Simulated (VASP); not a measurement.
# K: kinetic-energy density

K, Im-3m (no. 229), 1 atom in the cell. PBE; PAW potentials K_sv (PBE set).

## Input

INCAR:
```
SYSTEM = K
ALGO = Normal ; EDIFF = 1E-7
ENCUT = 520 ; ISIF = 2
ISMEAR = 1 ; LASPH = .TRUE.
LCHARG = .TRUE. ; LREAL = .FALSE.
LTAU = .TRUE. ; LWAVE = .FALSE.
NELM = 100 ; PREC = Accurate
SIGMA = 0.1
```

KPOINTS:
```
k-points
0
Gamma
  6 6 6
```

POSCAR:
```
K
1.0
   -2.6975585167      2.6975585167      2.6975585167
    2.6975585167     -2.6975585167      2.6975585167
    2.6975585167      2.6975585167     -2.6975585167
K
1
Direct
    0.0000000000      0.0000000000      0.0000000000
```

Commands:
```
cat potpaw_PBE.64/K_sv/POTCAR > POTCAR
mpirun -np 1 vasp_std > vasp.out
```

## Result

- Kinetic energy of the pseudo orbitals (eV): 180.79

VASP 6.6.1 took 8.2 s on 1 core (Intel Xeon Platinum 8124M @ 3.00GHz (Skylake/Cascade Lake)), a shared host.
